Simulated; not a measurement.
All numbers below come from DFT PBE, scalar-relativistic, plane waves, PAW. Settings: cutoff 420 eV, Γ-centred meshes spaced at most about 0.3 Å⁻¹ (2π included), Gaussian smearing. No spin polarisation in the final relaxations.

All energies are static (0 K, no zero-point motion). All come from trial cells, and lower structures may exist.

Question: Which of these relaxed structures of ScHO2 is the lowest in energy?
1.

```
Sc H O
1.0
     5.08381    0.00000    0.00000
     0.00000    3.24516    0.00000
    -2.11043    0.00000    5.23014
Sc H O
2 2 4
Cartesian
  4.4801 0.8113 1.3695
  -1.5067 2.4339 3.8606
  1.7431 2.4339 1.1959
  1.2303 0.8113 4.0342
  3.2813 2.4339 1.7968
  2.1675 0.8113 4.4126
  0.8059 2.4339 0.8175
  -0.3079 0.8113 3.4334
```

2.

```
Sc H O
1.0
     1.61595    0.93297    4.51118
    -1.61595    0.93297    4.51118
     0.00000   -1.86594    4.51118
Sc H O
1 1 2
Direct
  0.50000 0.50000 0.50000
  0.00000 0.00000 0.00000
  0.08989 0.08989 0.08989
  0.91011 0.91011 0.91011
```

Answer: 1. It has space group P2_1/m (No. 11); the next, 2, with space group R-3m (No. 166), lies 28 meV/atom higher. Counting O atoms around H and Sc (those within 1.25 times the shortest such distance or 1.15 times the sum of covalent radii, 1.27 where that leaves under three), the lowest has Sc 6, H 1 and the next has Sc 6, H 2.

No dispersion correction is applied, so the spacing and binding between layers, chains or molecules are poorly described (P2_1/m), and this can change margins and order among such cells. With hydrogen, zero-point motion can shift such differences by 10 meV/atom or more. Some types were kept out of the candidates beforehand, so the set may lack a known form.

Run times: of two of the runs behind this (PBE cell relaxation; inputs of 4 to 8 atoms), the shorter needed 29 s of wall time and the longer 87 s, on one thread of Arm Neoverse N1. Launch command: `dft run input.yaml --threads 1 --pin off --max-ram 2560MiB --backend cpu --events-out ev --progress --plain --runs-dir out`. The hosts were shared, so the times are rough. The program was a development build.
